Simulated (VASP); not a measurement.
# C₃H₄O₂: intrinsic reaction coordinate

C₃H₄O₂, molecule in box, 9 atoms in the cell. PBE, intrinsic reaction coordinate; PAW potentials C, O, H (PBE set).

Path: proton transfer in malonaldehyde.

## Input

INCAR.step1:
```
PREC = Normal ; ENCUT = 400
EDIFF = 1E-7 ; ISMEAR = 0
SIGMA = 0.01 ; ISYM = 0
LREAL = F ; LASPH = T
NELM = 100 ; ALGO = Normal
LWAVE = F ; LCHARG = F
IBRION = 2 ; NSW = 100
ISIF = 2 ; EDIFFG = -0.005
POTIM = 0.5
```

INCAR.step2, as INCAR.step1 but for:
```
- IBRION = 2
- NSW = 100
- ISIF = 2
- EDIFFG = -0.005
- POTIM = 0.5
+ IBRION = 5
+ NFREE = 2
+ POTIM = 0.015
+ NSW = 1
```

INCAR.step3:
```
PREC = Normal ; ENCUT = 400
EDIFF = 1E-8 ; ISMEAR = 0
SIGMA = 0.01 ; ISYM = 0
LREAL = F ; LASPH = T
NELM = 100 ; ALGO = Normal
LWAVE = F ; LCHARG = F
IBRION = 44 ; NSW = 600
EDIFFG = -0.005
```

INCAR.step4:
```
PREC = Normal ; ENCUT = 400
EDIFF = 1E-6 ; ISMEAR = 0
SIGMA = 0.01 ; ISYM = 0
LREAL = F ; LASPH = T
NELM = 100 ; ALGO = Normal
LWAVE = F ; LCHARG = F
IBRION = 40 ; IRC_DIRECTION = -1
IRC_STOP = 8 ; IRC_VNORM0 = 0.01
NSW = 900 ; ISIF = 2
```

INCAR.step5, as INCAR.step4 but for:
```
- IRC_DIRECTION = -1
+ IRC_DIRECTION = 1
```

KPOINTS:
```
k-points
0
Gamma
  1 1 1
```

POSCAR.step1:
```
H4C3O2
1.0
   11.0000000000      0.0000000000      0.0000000000
    0.0000000000     10.5000000000      0.0000000000
    0.0000000000      0.0000000000      7.0000000000
C O H
3 2 4
Direct
    0.5030303030      0.4385714286      0.5000000000
    0.3939393939      0.5100000000      0.5000000000
    0.6121212121      0.5100000000      0.5000000000
    0.3893939394      0.6338095238      0.5000000000
    0.6166666667      0.6338095238      0.5000000000
    0.4757575758      0.6642857143      0.5000000000
    0.3057575758      0.4595238095      0.5000000000
    0.7003030303      0.4595238095      0.5000000000
    0.5030303030      0.3357142857      0.5000000000
```

POSCAR.step2:
```
H4C3O2
1.0
   11.0000000000      0.0000000000      0.0000000000
    0.0000000000     10.5000000000      0.0000000000
    0.0000000000      0.0000000000      7.0000000000
C O H
3 2 4
Direct
    0.5000000000      0.4387830688      0.5000000000
    0.3909090909      0.5102116402      0.5000000000
    0.6090909091      0.5102116402      0.5000000000
    0.3863636364      0.6340211640      0.5000000000
    0.6136363636      0.6340211640      0.5000000000
    0.5000000000      0.6625925926      0.5000000000
    0.3027272727      0.4597354497      0.5000000000
    0.6972727273      0.4597354497      0.5000000000
    0.5000000000      0.3359259259      0.5000000000
```

POSCAR.step3:
```
H4C3O2
1.0
   11.0000000000      0.0000000000      0.0000000000
    0.0000000000     10.5000000000      0.0000000000
    0.0000000000      0.0000000000      7.0000000000
C O H
3 2 4
Direct
    0.5000000000      0.4387830688      0.5000000000
    0.3909090909      0.5102116402      0.5000000000
    0.6090909091      0.5102116402      0.5000000000
    0.3863636364      0.6340211640      0.5000000000
    0.6136363636      0.6340211640      0.5000000000
    0.5000000000      0.6625925926      0.5000000000
    0.3027272727      0.4597354497      0.5000000000
    0.6972727273      0.4597354497      0.5000000000
    0.5000000000      0.3359259259      0.5000000000

   -0.0297769628     -0.0000006129      0.0000000000
    0.0210067206     -0.0457962383     -0.0000006129
    0.0210061077      0.0457959318      0.0000012258
    0.0275279800      0.0324754490      0.0000002655
    0.0275282455     -0.0324746524     -0.0000018587
   -0.9920406302     -0.0000031735      0.0000021157
   -0.0057281570      0.0534257747      0.0000021157
   -0.0057292148     -0.0534236590      0.0000052892
   -0.0221975340     -0.0000021157      0.0000042313
```

POSCAR.step4:
```
H4C3O2                                  
   1.00000000000000     
    11.0000000000000000    0.0000000000000000    0.0000000000000000
     0.0000000000000000   10.5000000000000000    0.0000000000000000
     0.0000000000000000    0.0000000000000000    7.0000000000000000
  C               O               H             
     3     2     4
Direct
     0.5000009355821780    0.4403284437107499    0.4999999182066991
     0.3915449741197387    0.5101542863599102    0.5000004651266582
     0.6084646960318938    0.5101562487758382    0.4999994953650428
     0.3913051755719399    0.6331243938747140    0.5000013400472970
     0.6087116255590597    0.6331171891712006    0.4999988852694947
     0.4999752952021599    0.6562945684319795    0.5000000781982051
     0.3022691403369117    0.4626468029794411    0.5000001855495391
     0.6977356242884150    0.4626350969086232    0.4999997265719878
     0.5000001409741135    0.3367810649149539    0.4999999055057666
 
 -0.17287621E-01  0.21719673E-02 -0.76070246E-05
  0.92952476E-01 -0.67903864E-01 -0.17953883E-05
  0.97137940E-01  0.64970081E-01 -0.85552351E-06
  0.16121254E+00  0.77488310E-01  0.63221532E-05
  0.18193732E+00 -0.78773565E-01  0.16853633E-04
 -0.93395557E+00  0.92375999E-02  0.99824152E-05
  0.27045153E-01  0.11281749E+00 -0.40449140E-05
  0.27879989E-01 -0.12123507E+00 -0.41676150E-05
 -0.13919240E-01  0.12257580E-02 -0.96639072E-05
```

Commands (each step's output is kept before the next begins):
```
cat potpaw_PBE.64/C/POTCAR potpaw_PBE.64/O/POTCAR potpaw_PBE.64/H/POTCAR > POTCAR
cp INCAR.step1 INCAR
cp POSCAR.step1 POSCAR
mpirun -np 4 vasp_gam > vasp.out
cp INCAR.step2 INCAR
cp POSCAR.step2 POSCAR
mpirun -np 4 vasp_gam > vasp.out
# the block under the positions in POSCAR is the starting axis: the most unstable mode of the Hessian, divided by the root of the mass
cp INCAR.step3 INCAR
cp POSCAR.step3 POSCAR
mpirun -np 4 vasp_gam > vasp.out
# POSCAR is the CONTCAR of the converged dimer run, with its unstable direction
cp INCAR.step4 INCAR
cp POSCAR.step4 POSCAR
mpirun -np 4 vasp_gam > vasp.out
# POSCAR is the CONTCAR of the converged dimer run, with its unstable direction
cp INCAR.step5 INCAR
mpirun -np 4 vasp_gam > vasp.out
```

## Result

- Barrier from the relaxed minimum (eV): 0.023

Energy along the reaction coordinate:

| Coordinate (Å) | Energy from the saddle (eV) |
|---|---|
| -0.120 | -0.007 |
| -0.107 | -0.007 |
| -0.095 | -0.007 |
| -0.078 | -0.005 |
| -0.068 | -0.004 |
| -0.055 | -0.003 |
| -0.048 | -0.002 |
| -0.034 | -0.001 |
| -0.010 | -0.000 |
| -0.000 | 0.000 |
| 0.005 | -0.000 |
| 0.015 | -0.000 |
| 0.043 | -0.002 |
| 0.051 | -0.003 |
| 0.063 | -0.004 |
| 0.073 | -0.005 |
| 0.084 | -0.006 |
| 0.101 | -0.008 |
| 0.113 | -0.008 |
| 0.128 | -0.009 |

The lower branch ends 0.014 eV above the relaxed minimum, so the path stops short of it.

VASP 6.6.1 took 626 s on 4 cores (Intel Xeon 6975P-C (Granite Rapids)), a shared host.
